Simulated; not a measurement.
Ga2SeS on the sites of Ca2NCl (No. 166): a relaxation of cell and atoms (r2SCAN+rVV10). The starting cell comes from a relaxation with PBEsol.

```yaml
crystal:
  lattice:
    - [1.8870133403, 1.08946766, 6.058875055]
    - [-1.8870133403, 1.08946766, 6.058875055]
    - [0.0, -2.1789353199, 6.058875055]
  atoms:
    - { symbol: Ga, position: [0.7463044425, 0.7463044425, 0.7463044425] }
    - { symbol: Ga, position: [0.2536955575, 0.2536955575, 0.2536955575] }
    - { symbol: Se, position: [0.5, 0.5, 0.5] }
    - { symbol: S, position: [0.0, 0.0, 0.0] }
kpoints:
  mp_grid: { grid: [8, 8, 8] }
hamiltonian:
  xc: r2scan
  dispersion: rvv10
scf:
  occupations: { method: fermi_dirac, width: 0.03 }
relax:
  f_tol: 0.01
  cell: {}
  max_steps: 120
output:
  write_density: true
  write_potential: true
  elf: true
  volumetric_format: npy
```

The trajectory has 5 recorded frames, each with positions in Å and forces in eV/Å. The last, and any step after a large change of cell, is solved on a basis re-selected at its cell; pressure is positive in compression.

Step 1: energy 0.0 meV/atom from step 1, largest force component 0.012 eV/Å, pressure +0.96 GPa
```xyz
4
Lattice="1.8870 1.0895 6.0589 -1.8870 1.0895 6.0589 0.0000 -2.1789 6.0589" Properties=species:S:1:pos:R:3:forces:R:3 pbc="T T T"
Ga    0.0000    0.0000   13.5653    0.0000    0.0000   -0.0123
Ga    0.0000    0.0000    4.6113    0.0000    0.0000    0.0123
Se    0.0000    0.0000    9.0883    0.0000    0.0000    0.0000
S     0.0000    0.0000    0.0000    0.0000    0.0000    0.0000
```

Question: Estimate where the relaxation ends.

Answer:
Step 2: energy -2.8 meV/atom from step 1, largest force component 0.063 eV/Å, pressure -0.14 GPa
```xyz
4
Lattice="1.8786 1.0846 6.2035 -1.8786 1.0846 6.2035 0.0000 -2.1692 6.2035" Properties=species:S:1:pos:R:3:forces:R:3 pbc="T T T"
Ga    0.0000    0.0000   13.8852    0.0000    0.0000    0.0630
Ga    0.0000    0.0000    4.7252    0.0000    0.0000   -0.0630
Se    0.0000    0.0000    9.3052    0.0000    0.0000    0.0000
S     0.0000    0.0000    0.0000    0.0000    0.0000    0.0000
```

Step 3: energy -2.9 meV/atom from step 1, largest force component 0.014 eV/Å, pressure -0.05 GPa
```xyz
4
Lattice="1.8735 1.0817 6.2306 -1.8735 1.0817 6.2306 0.0000 -2.1633 6.2306" Properties=species:S:1:pos:R:3:forces:R:3 pbc="T T T"
Ga    0.0000    0.0000   13.9556    0.0000    0.0000   -0.0138
Ga    0.0000    0.0000    4.7362    0.0000    0.0000    0.0138
Se    0.0000    0.0000    9.3459    0.0000    0.0000    0.0000
S     0.0000    0.0000    0.0000    0.0000    0.0000    0.0000
```

Step 4: energy -3.0 meV/atom from step 1, largest force component 0.001 eV/Å, pressure 0.00 GPa
```xyz
4
Lattice="1.8742 1.0821 6.2215 -1.8742 1.0821 6.2215 0.0000 -2.1642 6.2215" Properties=species:S:1:pos:R:3:forces:R:3 pbc="T T T"
Ga    0.0000    0.0000   13.9333    0.0000    0.0000   -0.0007
Ga    0.0000    0.0000    4.7311    0.0000    0.0000    0.0007
Se    0.0000    0.0000    9.3322    0.0000    0.0000    0.0000
S     0.0000    0.0000    0.0000    0.0000    0.0000    0.0000
```

Step 5: energy -3.0 meV/atom from step 1, largest force component 0.001 eV/Å, pressure 0.00 GPa
```xyz
4
Lattice="1.8742 1.0821 6.2215 -1.8742 1.0821 6.2215 0.0000 -2.1642 6.2215" Properties=species:S:1:pos:R:3:forces:R:3 pbc="T T T"
Ga    0.0000    0.0000   13.9333    0.0000    0.0000   -0.0007
Ga    0.0000    0.0000    4.7311    0.0000    0.0000    0.0007
Se    0.0000    0.0000    9.3322    0.0000    0.0000    0.0000
S     0.0000    0.0000    0.0000    0.0000    0.0000    0.0000
```

The walk took 4 steps and changed the volume by +1.3 %. The last SCF, on a fresh basis, lies 3.0 meV an atom below the first. Final cell: space group R-3m (No. 166), trigonal; a = 3.748 Å, c = 18.664 Å in the conventional setting, 18.93 Å³ an atom. Ga is surrounded by 3 S at 2.63 Å and 3 Se at 2.70 Å; Se is surrounded by 6 Ga at 2.70 Å; S is surrounded by 6 Ga at 2.63 Å.

Run as `dft run input.yaml --threads 2 --pin off --max-ram 2211MiB --backend cpu --events-out ev --progress --plain --runs-dir out`.

Question: What wall time did it need on 2 threads of Arm Neoverse V1 (shared host), load about 0.4 per core, and how much host memory at the peak?

Answer: About 72 s, with a peak of 0.75 GiB.

Simulation only: spin-unpolarised, and no claim that this is the phase found in nature.

Where bands overlap the cell is a metal at that level, and these k meshes limit energies, forces and stress.
